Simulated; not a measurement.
**Lu across functionals**

```
Lu
1.0
     3.20283    0.00000    0.00000
     0.00000    3.20283    0.00000
     0.00000    0.00000    3.20283
Lu
1
Direct
  0.00000 0.00000 0.00000
```

The cell was built from the sc type and relaxed in the same program, and has space group Pm-3m; it needn't be a known or the stable phase.

No spin–orbit coupling, which matters for the heavy atoms here.

One fixed cell is solved with several functionals by full-potential LAPW, scalar-relativistically. A positive pressure means that the functional wants a larger cell.

Settings: a Γ-centred 13×13×13 k mesh, Fermi–Dirac smearing of 0.03 eV, basis error target 0.25 meV/atom, no spin polarisation.

```json
{"setting": "PBE", "P (GPa)": "0.00", "lowest level at Γ above −25 eV, from the valence-band top or, without a gap, the Fermi level (eV)": "-5.65"}
{"setting": "LDA", "P (GPa)": "-4.15", "lowest level at Γ above −25 eV, from the valence-band top or, without a gap, the Fermi level (eV)": "-5.62"}
{"setting": "PBEsol", "P (GPa)": "-2.08", "lowest level at Γ above −25 eV, from the valence-band top or, without a gap, the Fermi level (eV)": "-5.66"}
{"setting": "r²SCAN", "P (GPa)": "-0.72", "lowest level at Γ above −25 eV, from the valence-band top or, without a gap, the Fermi level (eV)": "-6.03"}
```

Run times: 4 timed runs behind this took 10 to 15 s of wall time each, on one thread of AMD EPYC 9R14 (Zen 4), where recorded. Some hosts were shared with other jobs. The program was a development build.
